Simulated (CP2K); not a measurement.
# GaP (P4/mmm) in CP2K: reference runs

Reference runs on GaP: the cell as given and a disturbed copy.

Everything below comes from runs of CP2K 2026.2. Logs are shortened: lines on timing, memory, paths and dates and some standing lists are left out, and cuts for length are marked.

**1. The crystal as given**

It takes space group P4/mmm (No. 123, tetragonal). Conventional cell: a = 3.457 Å, b = 3.457 Å, c = 2.803 Å, α = 90.00°, β = 90.00°, γ = 90.00°. Around Ga (site symmetry 4/mmm) lie 2 Ga at 2.80 Å and 8 P at 2.82 Å. Around P (site symmetry 4/mmm) lie 2 P at 2.80 Å and 8 Ga at 2.82 Å.

The cell was built by a generator and needn't be a form met in nature.

**2. Single point, PBE**

The input, gap_scf.inp:

```
&GLOBAL
  PROJECT gap_scf
  RUN_TYPE ENERGY_FORCE
  PRINT_LEVEL LOW
&END GLOBAL
&FORCE_EVAL
  METHOD QS
  STRESS_TENSOR ANALYTICAL
  &DFT
    BASIS_SET_FILE_NAME BASIS_MOLOPT_UZH
    POTENTIAL_FILE_NAME POTENTIAL_UZH
    &MGRID
      CUTOFF 450
      REL_CUTOFF 60
      NGRIDS 4
    &END MGRID
    &QS
      METHOD GPW
      EPS_DEFAULT 1.0E-10
    &END QS
    &KPOINTS
      SCHEME MONKHORST-PACK 8 8 9
      GAMMA_CENTERED T
      SYMMETRY T
      SYMMETRY_BACKEND SPGLIB
    &END KPOINTS
    &SCF
      SCF_GUESS ATOMIC
      EPS_SCF 1.0E-6
      MAX_SCF 100
      ADDED_MOS 10
      CHOLESKY OFF
      EPS_EIGVAL 1.0E-7
      &DIAGONALIZATION ON
        ALGORITHM STANDARD
      &END DIAGONALIZATION
      &MIXING ON
        METHOD BROYDEN_MIXING
        ALPHA 0.4
        BETA 1.5
        NBUFFER 8
      &END MIXING
      &SMEAR ON
        METHOD FERMI_DIRAC
        ELECTRONIC_TEMPERATURE [K] 580.226
      &END SMEAR
    &END SCF
    &XC
      &XC_FUNCTIONAL PBE
      &END XC_FUNCTIONAL
    &END XC
    &PRINT
      &KPOINTS ON
      &END KPOINTS
      &MULLIKEN ON
      &END MULLIKEN
      &MO ON
        ENERGIES T
        OCCUPATION_NUMBERS T
        &EACH
          QS_SCF 0
        &END EACH
        ADD_LAST NUMERIC
      &END MO
      &LOWDIN ON
      &END LOWDIN
      &HIRSHFELD ON
        SHAPE_FUNCTION DENSITY
      &END HIRSHFELD
    &END PRINT
  &END DFT
  &SUBSYS
    &CELL
      A 3.4566600000 0.0000000000 0.0000000000
      B 0.0000000000 3.4566600000 0.0000000000
      C 0.0000000000 0.0000000000 2.8025600000
      PERIODIC XYZ
    &END CELL
    &COORD
      SCALED
      Ga  0.0000000000 0.0000000000 0.0000000000
      P   0.5000000000 0.5000000000 0.5000000000
    &END COORD
    &KIND Ga
      BASIS_SET TZVP-MOLOPT-PBE-GTH-q13
      POTENTIAL GTH-PBE-q13
    &END KIND
    &KIND P
      BASIS_SET TZVP-MOLOPT-PBE-GTH-q5
      POTENTIAL GTH-PBE-q5
    &END KIND
    &PRINT
      &ATOMIC_COORDINATES ON
      &END ATOMIC_COORDINATES
      &CELL ON
      &END CELL
    &END PRINT
  &END SUBSYS
  &PRINT
    &FORCES ON
    &END FORCES
    &STRESS_TENSOR ON
    &END STRESS_TENSOR
  &END PRINT
&END FORCE_EVAL
```

Potentials or basis: POTENTIAL_UZH Ga GTH-PBE-q13, P GTH-PBE-q5; TZVP-MOLOPT-PBE-GTH basis.

The run is started by

```console
OMP_NUM_THREADS=1 cp2k.psmp -i gap_scf.inp -o gap_scf.out
```

gap_scf.out:

```text

 CP2K| version string:                                       CP2K version 2026.2
 CP2K| Input file name                                               gap_scf.inp

 GLOBAL| Force Environment number                                              1
 GLOBAL| Basis set file name                                    BASIS_MOLOPT_UZH
 GLOBAL| Potential file name                                       POTENTIAL_UZH
 GLOBAL| MM Potential file name                                     MM_POTENTIAL
 GLOBAL| Coordinate file name                                      __STD_INPUT__
 GLOBAL| Method name                                                        CP2K
 GLOBAL| Project name                                                    gap_scf
 GLOBAL| Run type                                                   ENERGY_FORCE
 GLOBAL| FFT library                                                       FFTW3
 GLOBAL| Diagonalization library                                       ScaLAPACK
 GLOBAL| Cholesky decomposition library                                ScaLAPACK
 GLOBAL| DGEMM library                                                      BLAS
 GLOBAL| Direct generalized diagonalization requested                          F
 GLOBAL| Matrix multiplication library                                 ScaLAPACK
 GLOBAL| Global print level                                                  LOW
 GLOBAL| Total number of message passing processes                             1
 GLOBAL| Number of threads for this process                                    1
 GLOBAL| CPU model name                                                  UNKNOWN

 CELL| Volume [angstrom^3]:                                            33.486384
 CELL| Vector a [angstrom]:       3.457     0.000     0.000   |a| =     3.456660
 CELL| Vector b [angstrom]:       0.000     3.457     0.000   |b| =     3.456660
 CELL| Vector c [angstrom]:       0.000     0.000     2.803   |c| =     2.802560
 CELL| Angle (b,c), alpha [degree]:                                    90.000000
 CELL| Angle (a,c), beta  [degree]:                                    90.000000
 CELL| Angle (a,b), gamma [degree]:                                    90.000000
 CELL| Numerically orthorhombic:                                             YES
 CELL| Periodicity                                                           XYZ

 CELL_REF| Volume [angstrom^3]:                                        33.486384
 CELL_REF| Vector a [angstrom     3.457     0.000     0.000   |a| =     3.456660
 CELL_REF| Vector b [angstrom     0.000     3.457     0.000   |b| =     3.456660
 CELL_REF| Vector c [angstrom     0.000     0.000     2.803   |c| =     2.802560
 CELL_REF| Angle (b,c), alpha [degree]:                                90.000000
 CELL_REF| Angle (a,c), beta  [degree]:                                90.000000
 CELL_REF| Angle (a,b), gamma [degree]:                                90.000000
 CELL_REF| Numerically orthorhombic:                                         YES
 CELL_REF| Periodicity                                                       XYZ

[... 8 lines left out ...]
 TOTAL NUMBERS AND MAXIMUM NUMBERS

  Total number of            - Atomic kinds:                                   2
                             - Atoms:                                          2
                             - Shell sets:                                     2
                             - Shells:                                        17
                             - Primitive Cartesian functions:                 10
                             - Cartesian basis functions:                     58
                             - Spherical basis functions:                     51

  Maximum angular momentum of- Orbital basis functions:                        3
                             - Local part of the GTH pseudopotential:          0
                             - Non-local part of the GTH pseudopotential:      4

 MODULE QUICKSTEP: ATOMIC COORDINATES IN ANGSTROM

   Atom Kind Element         X             Y             Z       Z(eff)     Mass
      1    1 Ga   31      0.000000      0.000000      0.000000  13.0000  69.7230
      2    2 P    15      1.728330      1.728330      1.401280   5.0000  30.9738

 SCF PARAMETERS         Density guess:                                    ATOMIC
                        --------------------------------------------------------
                        max_scf:                                             100
[... 7 lines left out ...]
                        --------------------------------------------------------
                        level_shift [a.u.]:                             0.000000
                        added MOs                                        10    0
                        --------------------------------------------------------
                        Mixing method:                            BROYDEN_MIXING
[... 11 lines left out ...]
 *******************************************************************************
 BRILLOUIN| K-point scheme                                        Monkhorst-Pack
 BRILLOUIN| K-Point grid                                             8    8    9
 BRILLOUIN| Gamma-centered k-point mesh                                     ON
 BRILLOUIN| K-point symmetry accuracy                               0.100000E-05
 BRILLOUIN| K-Point point group symmetrization                                ON
 BRILLOUIN| Symmetry backend                                             SPGLIB
 BRILLOUIN| Symmetry reduction method                                    SPGLIB
 BRILLOUIN| Wavefunction type                                            COMPLEX
 BRILLOUIN| List of Kpoints [2 Pi/Bohr]                                       75
 BRILLOUIN| Number           Weight            X              Y              Z
 BRILLOUIN|     1           0.01389       -0.37500       -0.37500       -0.44444
 BRILLOUIN|     2           0.01389       -0.37500       -0.37500       -0.33333
 BRILLOUIN|     3           0.01389       -0.37500       -0.37500       -0.22222
 BRILLOUIN|     4           0.01389       -0.37500       -0.37500       -0.11111
 BRILLOUIN|     5           0.00694       -0.37500       -0.37500        0.00000
 BRILLOUIN|     6           0.02778       -0.37500       -0.25000       -0.44444
[... 32 lines left out ...]
 BRILLOUIN|    39           0.01389       -0.25000        0.00000       -0.11111
 BRILLOUIN|    40           0.00694       -0.25000        0.00000        0.00000
 [... further k-points ...]
 *******************************************************************************

 Extrapolation method: initial_guess

 Number of electrons:                                                         18
 Number of occupied orbitals:                                                  9
 Number of molecular orbitals:                                                19

 Number of orbital functions:                                                 51
 Number of independent orbital functions:                                     51

 SCF WAVEFUNCTION OPTIMIZATION

  Step     Update method      Time    Convergence         Total energy    Change
  ------------------------------------------------------------------------------
     1 NoMix/Diag. 0.40E+00    4.4     0.72175830       -81.3822546327 -8.14E+01
     2 Broy./Diag. 0.40E+00    3.5     0.03029330       -81.2661167526  1.16E-01
     3 Broy./Diag. 0.40E+00    3.3     0.08974168       -81.2108032986  5.53E-02
     4 Broy./Diag. 0.40E+00    3.3     0.00597539       -81.1954893827  1.53E-02
     5 Broy./Diag. 0.40E+00    3.4     0.00293963       -81.1694131102  2.61E-02
     6 Broy./Diag. 0.40E+00    3.4     0.00112401       -81.1649651906  4.45E-03
     7 Broy./Diag. 0.40E+00    3.4     0.00026361       -81.1655592839 -5.94E-04
     8 Broy./Diag. 0.40E+00    3.3     0.00013236       -81.1651974845  3.62E-04
     9 Broy./Diag. 0.40E+00    2.9     0.00003209       -81.1651155424  8.19E-05
    10 Broy./Diag. 0.40E+00    3.3     0.00001322       -81.1651586451 -4.31E-05
    11 Broy./Diag. 0.40E+00    3.3     0.00000229       -81.1651649932 -6.35E-06
    12 Broy./Diag. 0.40E+00    3.4     0.00000041       -81.1651652298 -2.37E-07

  *** SCF run converged in    12 steps ***

  Electronic density on regular grids:        -17.9999999994        0.0000000006
  Core density on regular grids:               17.9999999983       -0.0000000017
  Total charge density on r-space grids:       -0.0000000011
  Total charge density g-space grids:          -0.0000000011

  Overlap energy of the core charge distribution:               0.00000000000071
  Self energy of the core charge distribution:               -113.68991028286949
  Core Hamiltonian energy:                                     32.74032244488028
  Hartree energy:                                              11.65819688945274
  Exchange-correlation energy:                                -11.87354041600869
  Electronic entropic energy:                                  -0.00023386521096
  Fermi energy:                                                 0.26279067181994

  Total energy:                                               -81.16516522976109
  Total energy (extrapolated to T->0):                        -81.16504829715561

 MO| EIGENVALUES AND OCCUPATION NUMBERS FOR K POINT 1
 MO|
 MO|  Index      Eigenvalue [a.u.]        Eigenvalue [eV]             Occupation
 MO|      1              -0.286864              -7.805979               2.000000
 MO|      2              -0.286433              -7.794248               2.000000
 MO|      3              -0.283326              -7.709680               2.000000
 MO|      4              -0.279771              -7.612966               2.000000
 MO|      5              -0.276230              -7.516604               2.000000
 MO|      6              -0.039977              -1.087832               2.000000
[... 343 lines left out ...]
 MO|     18               0.892283              24.280242               0.000000
 MO|     19               0.945011              25.715067               0.000000
 MO| Sum:                                                              16.000000
 MO| E(Fermi):            0.262791 a.u.          7.150898 eV

 [... the levels of further k-points ...]

 !-----------------------------------------------------------------------------!
                     Mulliken Population Analysis

 #  Atom  Element  Kind  Atomic population                           Net charge
       1     Ga       1         13.099913                             -0.099913
       2     P        2          4.900087                              0.099913
 # Total charge                             18.000000                 -0.000000

 !-----------------------------------------------------------------------------!

 !-----------------------------------------------------------------------------!
                           Hirshfeld Charges

  #Atom  Element  Kind  Ref Charge     Population                    Net charge
      1       Ga     1      13.000         12.896                         0.104
      2       P      2       5.000          5.104                        -0.104

  Total Charge                                                           -0.000
 !-----------------------------------------------------------------------------!

 LOWDIN POPULATION ANALYSIS

 #  Atom  Element  Kind  Atomic population                           Net charge
       1     Ga       1         14.089258                             -1.089258
       2     P        2          3.910742                              1.089258
 # Total charge                             18.000000                 -0.000000

 ENERGY| Total FORCE_EVAL ( QS ) energy [hartree]            -81.165163625124805

 FORCES| Atomic forces [hartree/bohr]
 FORCES|   Atom     x               y               z               |f|
 FORCES|      1  2.91775417E-09  2.91787596E-09  2.88333242E-09   5.03397411E-09
 FORCES|      2 -7.97087040E-12 -8.09450466E-12 -6.53463560E-12   1.31056188E-11
 FORCES| Sum     2.90978330E-09  2.90978146E-09  2.87679778E-09
 FORCES| Total atomic force                                       5.02091948E-09

 STRESS| Analytical stress tensor [bar]
 STRESS|                        x                   y                   z
 STRESS|      x        1.37237327121E+04   1.63331380214E-03   1.72326501326E-03
 STRESS|      y        1.63331380214E-03   1.37237327122E+04   1.72314256995E-03
 STRESS|      z        1.72326501326E-03   1.72314256995E-03   4.22718889586E+03
 STRESS| 1/3 Trace                                             1.05582181067E+04
 STRESS| Determinant                                           7.96152305604E+11

 STRESS| Eigenvectors and eigenvalues of the analytical stress tensor [bar]
 STRESS|                        1                   2                   3
 STRESS| Eigenvalues   4.22718889586E+03   1.37237310789E+04   1.37237343455E+04
 STRESS|      x          -0.000000181462      0.707122800735      0.707090761275
 STRESS|      y          -0.000000181449     -0.707090761275      0.707122800735
 STRESS|      z           1.000000000000      0.000000000015      0.000000256617
```

Run time: 49 s. Hardware: 1 thread of Arm Neoverse V2, shared host; peak memory 0.29 GiB.

What came out:

* Free energy: -2208.6164 eV
* Pressure: 1.1 GPa
* Band gap on the k mesh: none (metal or under the smearing width)
* Mulliken charges: Ga -0.10; P +0.10 e
* Hirshfeld charges: Ga +0.10; P -0.10 e

Stress tensor (GPa, compression positive):
```
1.37 0.00 0.00
0.00 1.37 0.00
0.00 0.00 0.42
```

Caveat: Mulliken charges move with the basis; the basis of atomic orbitals isn't converged, which shifts pressures, moduli and gaps.

**3. Single point, PBE (atoms moved at random, drawn with an rms of 0.05 Å)**

Edit gap_scf.inp of step 2 so:

```diff
@@ -44,3 +44,3 @@
         METHOD FERMI_DIRAC
-        ELECTRONIC_TEMPERATURE [K] 580.226
+        ELECTRONIC_TEMPERATURE 580.23
       &END SMEAR
@@ -48,3 +48,7 @@
     &XC
-      &XC_FUNCTIONAL PBE
+      &XC_FUNCTIONAL
+        &GGA_X_PBE
+        &END GGA_X_PBE
+        &GGA_C_PBE
+        &END GGA_C_PBE
       &END XC_FUNCTIONAL
@@ -73,5 +77,4 @@
     &CELL
-      A 3.4566600000 0.0000000000 0.0000000000
-      B 0.0000000000 3.4566600000 0.0000000000
-      C 0.0000000000 0.0000000000 2.8025600000
+      ABC 3.4566600000 3.4566600000 2.8025600000
+      ALPHA_BETA_GAMMA 90.0000000000 90.0000000000 90.0000000000
       PERIODIC XYZ
@@ -79,5 +82,4 @@
     &COORD
-      SCALED
-      Ga  0.0000000000 0.0000000000 0.0000000000
-      P   0.5000000000 0.5000000000 0.5000000000
+      Ga  -0.0024265753 0.0487250794 -0.0210135949
+      P   1.6922562962 1.7307496620 1.4464320442
     &END COORD
```

Potentials or basis: POTENTIAL_UZH Ga GTH-PBE-q13, P GTH-PBE-q5; TZVP-MOLOPT-PBE-GTH basis.

The run is started by

```console
OMP_NUM_THREADS=1 cp2k.psmp -i gap_scf.inp -o gap_scf.out
```

It took 67 s on 1 thread of Arm Neoverse V2, shared host; peak memory 0.33 GiB.

The run converged. Its results:

```
Free energy            : -2208.6124 eV
Pressure               : 0.9 GPa
Band gap on the k mesh : none (metal or under the smearing width)
Mulliken charges       : Ga -0.10; P +0.10 e
Hirshfeld charges      : Ga +0.10; P -0.10 e
```

Stress tensor (GPa, compression positive):
```
 1.51  0.12 -0.04
 0.12  0.74 -0.04
-0.04 -0.04  0.45
```

Levels at points of the mesh, in eV from the Fermi level:
```csv
k point,band 7,band 8,band 9,band 10,band 11,band 12
"(0.00, 0.00, 0.00)",-2.61,-2.18,-2.18,2.71,3.55,7.52
"(0.00, 0.50, 0.00)",-9.09,-0.35,2.67,2.83,3.05,3.82
"(0.50, 0.00, 0.00)",-9.10,-0.34,2.68,2.81,3.07,3.83
"(0.50, 0.50, 0.00)",-6.22,-6.01,-5.84,4.28,9.70,9.70
```

Caveat: Mulliken charges move with the basis; the magnetic or orbital state may not be the lowest; the basis of atomic orbitals isn't converged, which shifts pressures, moduli and gaps.
